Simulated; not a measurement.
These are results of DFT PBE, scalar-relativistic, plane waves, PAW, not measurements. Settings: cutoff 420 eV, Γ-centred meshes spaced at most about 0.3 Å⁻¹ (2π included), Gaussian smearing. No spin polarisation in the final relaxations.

Temperature and zero-point effects are left out. All come from trial cells, and lower structures may exist.

Task: Which of these relaxed structures of SiGe3C4 is the lowest in energy?
1.

```
CELL_PARAMETERS angstrom
3.21211 0.00000 0.00000
-1.60605 2.78177 0.00000
0.00000 0.00000 10.54277
ATOMIC_POSITIONS crystal
Si 0.66667 0.33333 0.93674
Ge 0.33333 0.66667 0.43825
Ge 0.00000 0.00000 0.69141
Ge 0.00000 0.00000 0.18424
C 0.66667 0.33333 0.75657
C 0.33333 0.66667 0.24850
C 0.00000 0.00000 0.50266
C 0.00000 0.00000 0.99361
```

2.

```
CELL_PARAMETERS angstrom
-2.27503 2.27503 4.54687
2.27503 -2.27503 4.54687
2.27503 2.27503 -4.54687
ATOMIC_POSITIONS crystal
Si 0.50000 0.50000 0.00000
Ge 0.75000 0.25000 0.50000
Ge 0.25000 0.75000 0.50000
Ge 0.00000 0.00000 0.00000
C 0.38070 0.86214 0.00000
C 0.86214 0.38070 0.00000
C 0.61930 0.61930 0.48144
C 0.13786 0.13786 0.51856
```

Result: 2. It has Si and Ge ordered on zinc blende sites, space group I-42m (No. 121); the next, 1, with space group P3m1 (No. 156), lies 15 meV/atom higher. Counting C atoms around Ge and Si (those within 1.25 times the shortest such distance or 1.15 times the sum of covalent radii), the lowest and the next both have Si 4, Ge 4. Even the lowest lies +0.28 eV/atom against the elements.

Cells relaxed within their symmetry can be saddle points. Some candidate types were left out of the draw beforehand, so a known form may be missing.

Run times: of two of the runs behind this (PBE cell relaxation; inputs of 8 atoms), the shorter took 91 s of wall time and the longer 92 s, on one thread of Arm Neoverse V2. Launch command: `dft run input.yaml --threads 1 --pin off --max-ram 2560MiB --backend cpu --events-out ev --progress --plain --runs-dir out`. The hosts were shared with other jobs. The program was a development build.
